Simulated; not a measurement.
# The perfect (3,1) C nanotube, part 2 of 4

Aim: is the (3,1) C nanotube a metal or a semiconductor?

DFT PBE, plane waves, PAW; relaxation of a wire's period (the session's first sound run).

So far. Step 2 (The relaxed wire): The cell's length comes to 15.370 Å with spin left out.

## Step 3: Bands of the perfect wire

This step: DFT PBE, plane waves, PAW; bands of a perfect wire.

At the relaxed period the bands are computed along the axis; those that cross an energy going forward count the channels that a perfect wire would open there.

The input, input.yaml:

```yaml
crystal:
  lattice:
    - [9.623, 0.0, 0.0]
    - [0.0, 9.602, 0.0]
    - [0.0, 0.0, 15.3696771534]
  atoms:
    - { symbol: C, position: [0.660470476, 0.499714868, 0.001434683] }
    - { symbol: C, position: [0.358510485, 0.573662756, 0.012872605] }
    - { symbol: C, position: [0.480674673, 0.659299761, 0.039462117] }
    - { symbol: C, position: [0.443510889, 0.349949858, 0.051007205] }
    - { symbol: C, position: [0.344892758, 0.461714515, 0.077484538] }
    - { symbol: C, position: [0.655080154, 0.461714515, 0.089182129] }
    - { symbol: C, position: [0.556462023, 0.349949858, 0.115659462] }
    - { symbol: C, position: [0.519298239, 0.659299761, 0.12720455] }
    - { symbol: C, position: [0.641462427, 0.573662756, 0.153794062] }
    - { symbol: C, position: [0.339502437, 0.499714868, 0.165231983] }
    - { symbol: C, position: [0.411608805, 0.630110333, 0.192006993] }
    - { symbol: C, position: [0.520173712, 0.339418188, 0.20339508] }
    - { symbol: C, position: [0.384419033, 0.397995043, 0.230263966] }
    - { symbol: C, position: [0.656680191, 0.539402247, 0.241834731] }
    - { symbol: C, position: [0.614023068, 0.399650435, 0.268620698] }
    - { symbol: C, position: [0.443502768, 0.649672798, 0.280784135] }
    - { symbol: C, position: [0.585767565, 0.626778783, 0.307567862] }
    - { symbol: C, position: [0.360901498, 0.428049224, 0.319903187] }
    - { symbol: C, position: [0.360901498, 0.571950776, 0.34676348] }
    - { symbol: C, position: [0.585767565, 0.373221217, 0.359098805] }
    - { symbol: C, position: [0.443502768, 0.350327202, 0.385882531] }
    - { symbol: C, position: [0.614023068, 0.600349565, 0.398045969] }
    - { symbol: C, position: [0.656680191, 0.460597753, 0.424831935] }
    - { symbol: C, position: [0.384419033, 0.602004957, 0.436402701] }
    - { symbol: C, position: [0.520173712, 0.660581812, 0.463271587] }
    - { symbol: C, position: [0.411608805, 0.369889667, 0.474659674] }
    - { symbol: C, position: [0.339502437, 0.500285132, 0.501434683] }
    - { symbol: C, position: [0.641462427, 0.426337244, 0.512872605] }
    - { symbol: C, position: [0.519298239, 0.340700239, 0.539462117] }
    - { symbol: C, position: [0.556462023, 0.650050142, 0.551007205] }
    - { symbol: C, position: [0.655080154, 0.538285485, 0.577484538] }
    - { symbol: C, position: [0.344892758, 0.538285485, 0.589182129] }
    - { symbol: C, position: [0.443510889, 0.650050142, 0.615659462] }
    - { symbol: C, position: [0.480674673, 0.340700239, 0.62720455] }
    - { symbol: C, position: [0.358510485, 0.426337244, 0.653794062] }
    - { symbol: C, position: [0.660470476, 0.500285132, 0.665231983] }
    - { symbol: C, position: [0.588364107, 0.369889667, 0.692006993] }
    - { symbol: C, position: [0.4797992, 0.660581812, 0.70339508] }
    - { symbol: C, position: [0.615553879, 0.602004957, 0.730263966] }
    - { symbol: C, position: [0.343292721, 0.460597753, 0.741834731] }
    - { symbol: C, position: [0.385949845, 0.600349565, 0.768620698] }
    - { symbol: C, position: [0.556470144, 0.350327202, 0.780784135] }
    - { symbol: C, position: [0.414205347, 0.373221217, 0.807567862] }
    - { symbol: C, position: [0.639071414, 0.571950776, 0.819903187] }
    - { symbol: C, position: [0.639071414, 0.428049224, 0.84676348] }
    - { symbol: C, position: [0.414205347, 0.626778783, 0.859098805] }
    - { symbol: C, position: [0.556470144, 0.649672798, 0.885882531] }
    - { symbol: C, position: [0.385949845, 0.399650435, 0.898045969] }
    - { symbol: C, position: [0.343292721, 0.539402247, 0.924831935] }
    - { symbol: C, position: [0.615553879, 0.397995043, 0.936402701] }
    - { symbol: C, position: [0.4797992, 0.339418188, 0.963271587] }
    - { symbol: C, position: [0.588364107, 0.630110333, 0.974659674] }
kpoints:
  mp_grid: { grid: [1, 1, 6] }
  band_path: { path: ["Γ", Z], npoints: 50 }
scf:
  occupations: { method: fermi_dirac, width: 0.05 }
hamiltonian:
  xc: pbe
output:
  dos: { e_range: [-5, 4] }
  write_potential: true
  write_density: true
  volumetric_format: npy
  elf: true
```

Command:

```sh
> dft run input.yaml --threads 8 --pin off --max-ram 16384MiB --backend cpu --events-out ev --progress --plain --runs-dir out
```

Numbers of over 12 decimals in the logs are rounded to 6 here.

The program printed:

```text
[...]
Crystal: 52 atoms, lattice volume = 1420.159 Å³
Basis set: ecut = 420 eV, 27763 PW (Γ)
Bands: 156, of which v1, the nominal top of the filled ones, is band 104 counted from 1 (103 counted from 0)
Symmetry: 4 space group operations
[...]
k-points: 4 of 6
[...]
SCF iter   1: F=—  HF=-12999.280118 eV  |F-HF|=—  |Δ(HF+E_count)|=         —  Δρ=9.53e-3  dr2=1.69e0  ethr=1.77e-3  ⟨swp⟩=7.5  Hψ=3227  notcnv=0  defer=134
[...]
SCF iter  10: F=-12999.022471 eV  HF=-12999.022471 eV  |F-HF|=1.86e-9  |Δ(HF+E_count)|=   2.37e-7  Δρ=2.23e-6  dr2=8.31e-8  ethr=4.81e-11  ⟨swp⟩=30.8  Hψ=4809  notcnv=0
SCF 1 converged in 10 iterations: F = -12999.022471 eV  dr2 = 8.31e-8
[...]
NSCF: frozen V_eff on 51 k-points
WARN: The output density's exchange-correlation potential varies sharply where the density is thin. Do not read a vacuum level from v_tot or v_xc, or from such a field of the output density. On a cell that repeats whose density bears no net charge and no dipole along the vacuum's axis use v_es (v_loc + v_h of the components); under efield.dipole_correction with no amplitude use v_es + v_field, which holds any externa [...]
SCF converged after 10 iterations
Free energy (F): -12999.022471 eV
[...]
Internal energy: -12998.891152 eV  (E = F + TS)
E sigma→0 (E₀):  -12998.956811 eV
Entropy (-TS):   -0.131319 eV (-2.525 meV/atom)
Fermi energy:    -1.278954 eV
[...]
--- Band table (eV) ---
  k-point 0: bands = [... 100 lower, -1.7937, -1.6484, -1.6126, -1.5386, -1.2491, -1.1357, -0.8389, -0.8308, ... 48 higher]
  k-point 1: bands = [... 100 lower, -1.6459, -1.6166, -1.5555, -1.5295, -1.2439, -1.1459, -0.9862, -0.6938, ... 48 higher]
  k-point 2: bands = [... 100 lower, -1.6356, -1.6022, -1.5260, -1.2290, -1.1727, -1.1507, -1.1355, -0.5659, ... 48 higher]
  k-point 3: bands = [... 100 lower, -1.6272, -1.6272, -1.3320, -1.3320, -1.2031, -1.2031, -0.7328, -0.7328, ... 48 higher]
```

Run time: 6 min. Hardware: 8 threads of Arm Neoverse V1, shared host; peak memory 12 GiB.

Numbers from this step:

```
energy at zero smearing : -12998.9568 eV
band gap                : 0 eV
```

The electronic bands at the labelled points (eV, zero at the Fermi level; # counts the bands kept):

```tsv
point	#40	#41	#42	#43	#44	#45	#46	#47
Γ	-0.51	-0.37	-0.33	-0.26	0.03	0.14	0.44	0.45
halfway	-0.35	-0.34	-0.30	-0.06	0.04	0.12	0.21	0.65
Z	-0.35	-0.35	-0.05	-0.05	0.08	0.08	0.55	0.55
```

ELF in the ca plane at fractional y = 0.350, with atoms of C within 0.2 Å of it. It is the smooth field of the valence electrons, not physical close to the nuclei.

Values, 13 rows by 16 columns, each cell a mean:
```
0.00 0.00 0.00 0.00 0.00 0.00 0.00 0.01 0.00 0.00 0.00 0.00 0.00 0.00 0.00 0.00
0.02 0.06 0.01 0.00 0.01 0.00 0.04 0.08 0.05 0.00 0.01 0.01 0.00 0.05 0.02 0.01
0.06 0.26 0.08 0.05 0.14 0.02 0.15 0.26 0.29 0.03 0.09 0.08 0.03 0.27 0.16 0.09
0.10 0.53 0.22 0.22 0.53 0.27 0.39 0.43 0.64 0.12 0.36 0.35 0.15 0.58 0.55 0.44
0.12 0.73 0.42 0.47 0.70 0.69 0.63 0.35 0.78 0.20 0.52 0.61 0.58 0.72 0.68 0.63
0.23 0.49 0.61 0.63 0.65 0.55 0.52 0.20 0.65 0.49 0.69 0.61 0.43 0.51 0.45 0.77
0.64 0.72 0.59 0.52 0.27 0.50 0.57 0.53 0.56 0.69 0.50 0.36 0.68 0.47 0.39 0.42
0.54 0.52 0.19 0.76 0.47 0.65 0.55 0.53 0.57 0.43 0.76 0.17 0.52 0.61 0.71 0.64
0.45 0.63 0.15 0.64 0.70 0.71 0.42 0.63 0.43 0.26 0.74 0.36 0.65 0.67 0.68 0.31
0.24 0.41 0.09 0.35 0.46 0.48 0.06 0.31 0.22 0.15 0.58 0.38 0.29 0.17 0.44 0.11
0.08 0.17 0.04 0.05 0.11 0.18 0.01 0.06 0.04 0.03 0.22 0.20 0.09 0.01 0.09 0.02
0.01 0.03 0.01 0.01 0.01 0.02 0.00 0.01 0.01 0.00 0.03 0.05 0.02 0.00 0.00 0.00
0.00 0.00 0.00 0.00 0.00 0.00 0.00 0.00 0.00 0.00 0.00 0.00 0.00 0.00 0.00 0.00
```
Columns run along c (15.4 Å), rows up along a (9.6 Å). Atoms in or near the plane, at fractional coordinates: C at (0.05, 0.44), C at (0.12, 0.56), C at (0.20, 0.52), C at (0.39, 0.44), C at (0.47, 0.41), C at (0.54, 0.52), C at (0.63, 0.48), C at (0.69, 0.59), C at (0.78, 0.56), C at (0.96, 0.48).

Valence density in the ca plane at fractional y = 0.350, with atoms of C within 0.2 Å of it. It is the smooth field of the valence electrons, not physical close to the nuclei.

Ten even steps from '0' (0.0 e/Å³) to '9' (2.0 e/Å³), each cell a mean:
```
0000000000000000000000000000000000000000000
0000000000000000000000000000000000000000000
0000000000000000000000000000000000000000000
0000000000000000000000000000000000000000000
0000000000000000000000000000000000000000000
0000000000000000000000000000000000000000000
0000000000000000000000000000000000000000000
0001110000122111111111210000121100112222221
0002332112455455531112431001355433443334542
1013775435765678741013553112588887763224663
2125899988753358841013786445887899852113674
5457877899621136852125899988853358852013687
9988532468521126986568876799731126863224899
7887310147631137899988632357521025886456776
2465200136643245655776310124421124676566532
0122100023432232211233100012321112333333210
0001000001111111000011000001110001100111000
0000000000000000000000000000000000000000000
0000000000000000000000000000000000000000000
0000000000000000000000000000000000000000000
0000000000000000000000000000000000000000000
0000000000000000000000000000000000000000000
0000000000000000000000000000000000000000000
0000000000000000000000000000000000000000000
```
Columns run along c (15.4 Å), rows up along a (9.6 Å). Atoms in or near the plane, at fractional coordinates: C at (0.05, 0.44), C at (0.12, 0.56), C at (0.20, 0.52), C at (0.39, 0.44), C at (0.47, 0.41), C at (0.54, 0.52), C at (0.63, 0.48), C at (0.69, 0.59), C at (0.78, 0.56), C at (0.96, 0.48).

Electrostatic potential energy in the ca plane at fractional y = 0.350, with atoms of C within 0.2 Å of it. With pseudopotentials it is smooth inside the atoms' cores, unlike the true potential.

Ten even steps from '0' (-59 eV) to '9' (4 eV), each cell a mean:
```
9999999999999999999999999999999999999999999
9999999999999999999999999999999999999999999
9999999999999999999999999999999999999999999
9999999999999999999999999999999999999999999
9999999999999999999999999999999999999999999
9999999999999999999999999999999999999999999
9999999999999999999999999999999999999999999
9999999999878898899998889999988999988898789
9998878998745764589998789999744787787885358
9997214776645730168998767898500451268886358
8985002511577851378997313776522530058988667
6755325400488886568886101520377862368998412
5202788743689984015655435500289986457887200
6101799876578883004301688753689985005766534
8646899974368887457302799988789986115634788
9989999986578888889767899998789998778866899
9999999998899999999999999999899999999989999
9999999999999999999999999999999999999999999
9999999999999999999999999999999999999999999
9999999999999999999999999999999999999999999
9999999999999999999999999999999999999999999
9999999999999999999999999999999999999999999
9999999999999999999999999999999999999999999
9999999999999999999999999999999999999999999
```
Columns run along c (15.4 Å; values clipped at the 3rd and 97th percentile), rows up along a (9.6 Å). Atoms in or near the plane, at fractional coordinates: C at (0.05, 0.44), C at (0.12, 0.56), C at (0.20, 0.52), C at (0.39, 0.44), C at (0.47, 0.41), C at (0.54, 0.52), C at (0.63, 0.48), C at (0.69, 0.59), C at (0.78, 0.56), C at (0.96, 0.48).

Between Γ and Z the bands cross the Fermi level 2 times, so a perfect wire would conduct at least 2 G₀, with spin left out.

## Step 4: Levels at the same atoms, k-mesh 1×1×4

This step: DFT LDA, plane waves, PAW; bands of a perfect wire at the PBE geometry.

The atoms stay at the PBE geometry and the functional changes. At fixed atoms LDA and the gradient-corrected functionals usually give like bands; this run checks that. Against the first PBE run of this kind, the mesh along the wire has 4 points against 6.

Changes to input.yaml since step 3:

```diff
@@ -59,3 +59,3 @@
 kpoints:
-  mp_grid: { grid: [1, 1, 6] }
+  mp_grid: { grid: [1, 1, 4] }
   band_path: { path: ["Γ", Z], npoints: 50 }
@@ -64,8 +64,2 @@
 hamiltonian:
-  xc: pbe
-output:
-  dos: { e_range: [-5, 4] }
-  write_potential: true
-  write_density: true
-  volumetric_format: npy
-  elf: true
+  xc: lda
```

The program printed:

```text
[...]
Crystal: 52 atoms, lattice volume = 1420.159 Å³
Basis set: ecut = 420 eV, 27763 PW (Γ)
Bands: 156, of which v1, the nominal top of the filled ones, is band 104 counted from 1 (103 counted from 0)
Symmetry: 4 space group operations
[...]
k-points: 3 of 4
[...]
SCF iter   1: F=—  HF=-12583.894519 eV  |F-HF|=—  |Δ(HF+E_count)|=         —  Δρ=9.70e-3  dr2=1.73e0  ethr=1.77e-3  ⟨swp⟩=7.0  Hψ=2324  notcnv=0  defer=101
[...]
SCF iter  10: F=-12583.544725 eV  HF=-12583.544725 eV  |F-HF|=6.98e-10  |Δ(HF+E_count)|=   7.62e-8  Δρ=1.21e-6  dr2=2.82e-8  ethr=4.81e-11  ⟨swp⟩=31.7  Hψ=3595  notcnv=0
SCF 1 converged in 10 iterations: F = -12583.544725 eV  dr2 = 2.82e-8
[...]
SCF converged after 10 iterations
Free energy (F): -12583.544725 eV
[...]
Internal energy: -12583.383019 eV  (E = F + TS)
E sigma→0 (E₀):  -12583.463872 eV
Entropy (-TS):   -0.161705 eV (-3.110 meV/atom)
Fermi energy:    -1.552789 eV
[...]
--- Band table (eV) ---
  k-point 0: bands = [... 100 lower, -2.0397, -1.9096, -1.8684, -1.7983, -1.5226, -1.4067, -1.0747, -1.0666, ... 48 higher]
  k-point 1: bands = [... 100 lower, -1.8775, -1.8655, -1.8353, -1.5865, -1.5105, -1.4292, -1.3038, -0.8622, ... 48 higher]
  k-point 2: bands = [... 100 lower, -1.8873, -1.8873, -1.5706, -1.5706, -1.4758, -1.4758, -0.9865, -0.9865, ... 48 higher]
```

Wall time 12 min (8 threads); peak memory 12 GiB; 42 min of CPU time.

Numbers from this step:

- energy at zero smearing: -12583.4639 eV

The electronic bands at the labelled points (eV, zero at the Fermi level; # counts the bands kept):

```tsv
point	#40	#41	#42	#43	#44	#45	#46	#47
Γ	-0.49	-0.36	-0.32	-0.25	0.03	0.15	0.48	0.49
halfway	-0.32	-0.31	-0.28	-0.03	0.04	0.12	0.25	0.69
Z	-0.33	-0.33	-0.02	-0.02	0.08	0.08	0.57	0.57
```

Bands cross the Fermi level, as under PBE at the relaxed period.

## Step 5: Levels at the same atoms, k-mesh 1×1×4 (run 2)

This step: DFT PBEsol, plane waves, PAW; bands of a perfect wire at the PBE geometry.

The atoms stay at the PBE geometry and the functional changes. At fixed atoms LDA and the gradient-corrected functionals usually give like bands; this run checks that. Against the first PBE run of this kind, the mesh along the wire has 4 points against 6.

Changes to input.yaml since step 4:

```diff
@@ -64,2 +64,2 @@
 hamiltonian:
-  xc: lda
+  xc: pbesol
```

The program printed:

```text
[...]
Crystal: 52 atoms, lattice volume = 1420.159 Å³
Basis set: ecut = 420 eV, 27763 PW (Γ)
Bands: 156, of which v1, the nominal top of the filled ones, is band 104 counted from 1 (103 counted from 0)
Symmetry: 4 space group operations
[...]
k-points: 3 of 4
[...]
E sigma→0 (E₀):  -12778.145092 eV
Entropy (-TS):   -0.148279 eV (-2.852 meV/atom)
Fermi energy:    -1.332904 eV
[...]
--- Band table (eV) ---
  k-point 0: bands = [... 100 lower, -1.8373, -1.6730, -1.6353, -1.5667, -1.2880, -1.1737, -0.8761, -0.8679, ... 48 higher]
  k-point 1: bands = [... 100 lower, -1.6603, -1.6447, -1.6050, -1.3827, -1.2762, -1.1962, -1.1030, -0.6651, ... 48 higher]
  k-point 2: bands = [... 100 lower, -1.6521, -1.6521, -1.3679, -1.3679, -1.2421, -1.2421, -0.7753, -0.7753, ... 48 higher]
[key lines of the parts left out:]
SCF converged after 9 iterations
Free energy (F): -12778.219231 eV
```

Run time: 9.5 min. Hardware: 8 threads; peak memory 12 GiB.

Electronic bands along the path, in eV, zero at the Fermi level; # counts the bands kept:

```tsv
point	#40	#41	#42	#43	#44	#45	#46	#47
Γ	-0.50	-0.34	-0.30	-0.23	0.04	0.16	0.46	0.47
halfway	-0.33	-0.31	-0.27	-0.05	0.06	0.14	0.23	0.67
Z	-0.32	-0.32	-0.04	-0.04	0.09	0.09	0.56	0.56
```

Bands cross the Fermi level, as under PBE at the relaxed period.

## Step 6: Another level of theory, cutoff 500 eV, k-mesh 1×1×4

This step: DFT r2SCAN, plane waves, PAW; bands of a perfect wire at the PBE geometry.

The atoms stay at the PBE geometry and the functional changes. r2SCAN also reads the kinetic-energy density; it often gives larger moments and wider gaps than PBE, at a higher cost. Against the first PBE run of this kind, the cutoff is 500 eV against 420 and the mesh along the wire has 4 points against 6.

Changes to input.yaml since step 5:

```diff
@@ -64,2 +64,2 @@
 hamiltonian:
-  xc: pbesol
+  xc: r2scan
```

The program printed:

```text
[...]
Crystal: 52 atoms, lattice volume = 1420.159 Å³
Basis set: ecut = 500 eV, 36069 PW (Γ), exchange–correlation on 288×288×480 points (64 copies of the dense FFT grid, shifted against one another)
Bands: 156, of which v1, the nominal top of the filled ones, is band 104 counted from 1 (103 counted from 0)
Symmetry: 4 space group operations
[...]
k-points: 3 of 4
[...]
E sigma→0 (E₀):  -13033.134433 eV
Entropy (-TS):   -0.144894 eV (-2.786 meV/atom)
Fermi energy:    -1.349849 eV
[...]
--- Band table (eV) ---
  k-point 0: bands = [... 100 lower, -1.8712, -1.7565, -1.7257, -1.6387, -1.3084, -1.1864, -0.8772, -0.8685, ... 48 higher]
  k-point 1: bands = [... 100 lower, -1.7360, -1.7083, -1.6791, -1.3804, -1.2951, -1.2098, -1.1187, -0.6516, ... 48 higher]
  k-point 2: bands = [... 100 lower, -1.7353, -1.7353, -1.3999, -1.3999, -1.2582, -1.2582, -0.7365, -0.7365, ... 48 higher]
[key lines of the parts left out:]
SCF converged after 10 iterations
Free energy (F): -13033.206880 eV
```

Run time: 9.8 min. Hardware: 8 threads; peak memory 14 GiB.

Electronic bands along the path, in eV, zero at the Fermi level; # counts the bands kept:

```tsv
point	#40	#41	#42	#43	#44	#45	#46	#47
Γ	-0.52	-0.41	-0.38	-0.29	0.04	0.16	0.47	0.48
halfway	-0.39	-0.36	-0.33	-0.03	0.05	0.14	0.23	0.70
Z	-0.39	-0.39	-0.05	-0.05	0.09	0.09	0.61	0.61
```

Bands cross the Fermi level, as under PBE at the relaxed period.

[end of part 2 of 4]

[Logs are printed without paths, hosts, clocks, repeated set-up lines and the standing remarks that a program may print on its own settings, such as how far it seeks lower states.]

[Hosts, paths, dates, database ids (printed as entryN), source tags and the programs' standing remarks are cut or masked in the printed files.]
